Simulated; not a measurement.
# Relaxation: SrAg$_{5}$

Launch command:

```bash
dft run input.yaml --threads 2 --pin off --max-ram 2560MiB --backend cpu --events-out ev --progress --plain --runs-dir out
```

Input:

```yaml
crystal:
  lattice:
    - [5.747304, 0.0, 0.0]
    - [-2.873652, 4.977312, 0.0]
    - [0.0, 0.0, 4.433104]
  atoms:
    - { symbol: Ag, position: [0.3333, 0.6667, 0.0] }
    - { symbol: Ag, position: [0.6666, 0.3333, 0.0] }
    - { symbol: Sr, position: [0.0, 0.0, 0.0] }
    - { symbol: Ag, position: [0.5, 0.0, 0.5] }
    - { symbol: Ag, position: [0.5, 0.5, 0.5] }
    - { symbol: Ag, position: [0.0, 0.5, 0.5] }
  symmetry: { tolerance: 0.0003 }
kpoints:
  mp_grid: { grid: [7, 7, 8], shift: [0, 0, 0] }
magnetization:
  spin_polarized: false
scf:
  occupations: { method: fermi_dirac, width: 0.0348 }
  lower_state_search: "off"
hamiltonian:
  pseudopotentials: { kind: paw }
  xc: pbe
basis:
  ecutwfc: 420
  fft_grid_basis: typed
relax:
  max_steps: 40
  cell: { p_target: 0.0 }
  f_tol: 0.03
output:
  forces: true
  stress: true
  eigenvalues: true
  bader: true
  populations: true
  elf: true
  write_potential: true
  volumetric_format: npy
  dos:
    e_range: [-12, 8]
    de: 0.05
    projected: { site_lists: { Ag: [Ag], Sr: [Sr] } }
checkpoint:
  read: saved_state
```

Origin of the cell: a known structure type with other elements, at an estimated volume, so it need not be a known compound.

The saved state is a converged single point of the same cell.

Steps («new basis» is an SCF on plane waves selected anew at the same cell):

```csv
step,ΔF (meV/atom),max force component (eV/Å),P (GPa),volume (Å³),SCF iterations,step was
1,0.0,0.000,4.55,126.81,7,accepted
2,-18.8,0.000,-1.56,138.02,7,accepted
3,-22.7,0.000,-0.36,134.96,6,accepted
4,-23.6,0.000,0.20,133.55,6,accepted
5,-23.6,0.000,0.01,133.88,4,accepted
6,-23.9,0.000,0.00,133.88,7,new basis
```

Step 1, with forces in eV/Å:

```xyz
6
Lattice="5.747 0.000 0.000 -2.874 4.977 0.000 0.000 0.000 4.433" Properties=species:S:1:pos:R:3:forces:R:3 pbc="T T T" step=1
Ag    0.000    3.318    0.000    0.000    0.000    0.000
Ag    2.874    1.659    0.000    0.000    0.000    0.000
Sr    0.000    0.000    0.000    0.000    0.000    0.000
Ag    2.874    0.000    2.217    0.000    0.000    0.000
Ag    1.437    2.489    2.217    0.000    0.000    0.000
Ag   -1.437    2.489    2.217    0.000    0.000    0.000
```

Step 2, with forces in eV/Å:

```xyz
6
Lattice="5.855 0.000 0.000 -2.927 5.070 0.000 0.000 0.000 4.649" Properties=species:S:1:pos:R:3:forces:R:3 pbc="T T T" step=2
Ag    0.000    3.380    0.000    0.000    0.000    0.000
Ag    2.927    1.690    0.000    0.000    0.000    0.000
Sr    0.000    0.000    0.000    0.000    0.000    0.000
Ag    2.927    0.000    2.325    0.000    0.000    0.000
Ag    1.464    2.535    2.325    0.000    0.000    0.000
Ag   -1.464    2.535    2.325    0.000    0.000    0.000
```

Step 3, with forces in eV/Å:

```xyz
6
Lattice="5.795 0.000 0.000 -2.897 5.018 0.000 0.000 0.000 4.641" Properties=species:S:1:pos:R:3:forces:R:3 pbc="T T T" step=3
Ag    0.000    3.345    0.000    0.000    0.000    0.000
Ag    2.897    1.673    0.000    0.000    0.000    0.000
Sr    0.000    0.000    0.000    0.000    0.000    0.000
Ag    2.897    0.000    2.321    0.000    0.000    0.000
Ag    1.449    2.509    2.321    0.000    0.000    0.000
Ag   -1.449    2.509    2.321    0.000    0.000    0.000
```

Step 4, with forces in eV/Å:

```xyz
6
Lattice="5.747 0.000 0.000 -2.874 4.977 0.000 0.000 0.000 4.668" Properties=species:S:1:pos:R:3:forces:R:3 pbc="T T T" step=4
Ag    0.000    3.318    0.000    0.000    0.000    0.000
Ag    2.874    1.659    0.000    0.000    0.000    0.000
Sr    0.000    0.000    0.000    0.000    0.000    0.000
Ag    2.874    0.000    2.334    0.000    0.000    0.000
Ag    1.437    2.489    2.334    0.000    0.000    0.000
Ag   -1.437    2.489    2.334    0.000    0.000    0.000
```

Step 6, with forces in eV/Å:

```xyz
6
Lattice="5.743 0.000 0.000 -2.872 4.974 0.000 0.000 0.000 4.686" Properties=species:S:1:pos:R:3:forces:R:3 pbc="T T T" step=6
Ag    0.000    3.316    0.000    0.000    0.000    0.000
Ag    2.872    1.658    0.000    0.000    0.000    0.000
Sr    0.000    0.000    0.000    0.000    0.000    0.000
Ag    2.872    0.000    2.343    0.000    0.000    0.000
Ag    1.436    2.487    2.343    0.000    0.000    0.000
Ag   -1.436    2.487    2.343    0.000    0.000    0.000
```

| Item | Value |
| --- | --- |
| Free energy lowered by | 23.9 meV/atom |
| Volume change | 5.57 % |
| Final pressure | 0.00 GPa |
| Relaxation steps listed | 6 |
| Gap on the mesh | none (metal) |

Caveats: no moments, though an odd count or open d shells may carry them; the relaxation held the start's symmetry, so the end may be a saddle point.

It ran for 49 s on 2 threads of INTEL(R) XEON(R) PLATINUM 8581C CPU @ 2.10GHz (Emerald Rapids), with other jobs on the host, peak memory 0.64 GiB, from a saved density.
